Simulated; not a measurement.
# Na2Te: a single-point run

Wanted: a converged single-point run for Na2Te, and a check of what comes out. The structure is shown as the input types it.

Computed with an electronic-structure code (density functional or hybrid calculation with the settings of its input, plane waves (as first typed), unless a step's input says otherwise).

3 further runs of the same task are left out: 1 for a known fault of the program, 2 that didn't finish.

**1. The system as given**

It takes space group Fm-3m (No. 225, cubic). The conventional cell has a = 7.278 Å, b = 7.278 Å, c = 7.278 Å, α = 90.00°, β = 90.00°, γ = 90.00°. Te (site symmetry m-3m) has 8 Na at 3.15 Å as nearest neighbours. Na (site symmetry -43m) is surrounded by 4 Te at 3.15 Å.

Coordinates:

```
Te Na
1.0
     0.00000    3.63908    3.63908
     3.63908    0.00000    3.63908
     3.63908    3.63908    0.00000
Te Na
1 2
Direct
  0.00000 0.00000 0.00000
  0.25000 0.25000 0.25000
  0.75000 0.75000 0.75000
```

**2. The calculation**

File input.yaml:

```yaml
crystal:
  lattice:
    - [0.0, 3.639080585, 3.639080585]
    - [3.639080585, 0.0, 3.639080585]
    - [3.639080585, 3.639080585, 0.0]
  atoms:
    - { symbol: Te, position: [0.0, 0.0, 0.0] }
    - { symbol: Na, position: [0.25, 0.25, 0.25] }
    - { symbol: Na, position: [0.75, 0.75, 0.75] }
kpoints:
  mp_grid: { grid: [4, 4, 4] }
hamiltonian:
  xc: pbe
scf:
  occupations: { method: fixed }
  n_extra_bands: 4
  convergence: { dr2_threshold: 1.0 }
  max_iter: 100
output:
  forces: true
  stress: true
  eigenvalues: true
```

Launch:

```sh
> dft run input.yaml --threads 4 --pin off --max-ram 3686MiB --backend cpu --events-out ev --progress --plain --runs-dir out
```

**Question.** How will this run end, and is anything wrong with its input?

This run ends as converged, with warnings (force scf threshold loose, stress scf threshold loose). Its log warns: «scf.convergence.dr2_threshold = 1e0 eV is looser than this run's default, which is 1e-7 eV or tighter. The error in the forces grows as the threshold's square root ...»

The threshold asked is loose, but the program put off the close and ended at dr2 = 3.2e-10, so little accuracy was lost here.

The test: delete scf.convergence.dr2_threshold (the default then holds).

Run times: of two timed runs behind this (inputs of 3 atoms), the shorter needed 0.75 s of wall time and the longer 0.82 s, on 4 threads (processor not recorded). Among them: PBE single point, 0.82 s. The program was a development build.
